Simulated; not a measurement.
Method: DFT PBE, scalar-relativistic, plane waves, PAW. Settings: cutoff 420 eV, Γ-centred meshes spaced at most about 0.3 Å⁻¹, and about 0.25 Å⁻¹ or finer for metals (2π included), Gaussian smearing. Spin is collinear in cells that carry moments; the others ran without spin or lost their moments.

Temperature and zero-point effects are left out.

Problem. Which of these relaxed structures of TiInS3 is the lowest in energy?
A. (parallel moments up to 0.8 μB) Space group P4mm (No. 99), tetragonal, a = 4.375 Å, c = 6.350 Å. Ti is surrounded by 4 S at 2.50 Å; In has 1 S at 2.40 Å and 4 S at 2.59 Å; around S on a site of symmetry 4mm lies 1 In at 2.40 Å; S on a site of symmetry 2mm has 2 Ti at 2.50 Å and 2 In at 2.59 Å.
B. (no moments) Space group Pm-3m (No. 221), cubic, a = 4.777 Å. Ti is surrounded by 6 S at 2.39 Å; around In lie 12 S at 3.38 Å; S is surrounded by 2 Ti at 2.39 Å, 4 In at 3.38 Å and 8 S at 3.38 Å.
C. (no moments) Space group P4/mmm (No. 123), tetragonal, a = 3.393 Å, c = 10.008 Å. Around Ti lie 4 S at 2.40 Å; In has 2 S at 2.77 Å and 4 In at 3.39 Å; S on a site of symmetry 4mm is surrounded by 1 S at 2.24 Å and 1 In at 2.77 Å; S on a site of symmetry 4/mmm has 2 S at 2.24 Å and 4 Ti at 2.40 Å.

Solution. B. The next of these, A, lies 165 meV/atom higher. Forms: B cubic perovskite type, Pm-3m; A P4mm; C P4/mmm. Counting S atoms around In and Ti (those within 1.25 times the shortest such distance or 1.15 times the sum of covalent radii, 1.27 where that leaves under three; the shortest distance is added where it exceeds 1.18 times the sum of covalent radii): B has Ti 6, In 12 from 3.4 Å; A has Ti 4, In 5; C has Ti 4, In 2. C holds S–S units of three or more atoms (shortest 2.24 Å) (bonds between like non-metal atoms; other contacts aren't counted). All come from invented guesses.

Weakly bound directions are ill-defined at this level, which has no dispersion term (P4mm), and this can change margins and order among such cells. In Pm-3m, P4/mmm an odd number of electrons in the primitive cell allows no gap without spin; a larger cell or a magnetic state could open one. Another magnetic order may lie lower. Cells relaxed within their symmetry can be saddle points. Some types were kept out of the candidates beforehand, so the set may lack a known form.
